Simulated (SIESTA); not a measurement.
**CuO in SIESTA: convergence with EnergyShift**

Crystal: CuO.

```
CELL_PARAMETERS angstrom
3.17953 0.00000 0.00000
-1.58977 2.75356 0.00000
0.00000 0.00000 4.43149
ATOMIC_POSITIONS crystal
Cu 0.01436 0.01355 0.00438
Cu 0.97942 0.99493 0.49380
O 0.33283 0.66080 0.25024
O 0.65334 0.31795 0.74586
```

The cell comes from a database or a generator and needn't be the stable form of this composition.

The cell isn't the ideal one: atoms moved at random, drawn with an rms of 0.05 Å.

- Program: SIESTA 5.4.2
- Task: single point
- Functional: PBE
- Potentials or basis: PseudoDojo 0.4 standard (PBE files)
- Basis: DZP (energy shift 0.05 Ry; two zetas on semicore shells)
- Grid cutoff: 800 Ry
- Energy shift: 0.05 Ry
- k mesh: 6 × 6 × 3
- Occupations: fermi-dirac, width 0.05 eV
- Spin: no spin polarisation

These are the settings of the first run; the series varies EnergyShift, with any setting tied to it.

Hardware: 1 thread of Arm Neoverse V1 (shared host).

```csv
EnergyShift,"energy less the tightest run, at zero smearing (meV/atom)",pressure (GPa),largest force (eV/Å),SCF cycles,CPU time (s),peak memory (GiB)
0.05,3421.45,-37.16,1.131,13,14,0.19
0.03,1654.24,-15.16,0.965,12,16,0.2
0.02,918.37,-5.10,1.085,13,20,0.21
0.01,367.18,5.39,1.155,13,28,0.23
0.005,166.77,9.02,1.153,12,37,0.26
0.003,94.31,8.73,1.149,12,47,0.28
0.002,51.65,8.43,1.127,12,56,0.3
0.001,0.00,8.05,1.111,12,82,0.35
```

Not settled before the last step: the energy (to 1 meV/atom), the pressure (to 0.1 GPa), the largest force (to 0.005 eV/Å). The tightest run that finished is the yardstick and may itself not be fully converged.

Caveat, for the tightest run too: the k mesh is coarse (spacing up to 0.47 Å⁻¹), so the values aren't converged; short orbitals over semicore shells can move pressures by several GPa; the basis of atomic orbitals isn't converged, which shifts pressures, moduli and gaps; the run has no spin polarisation.
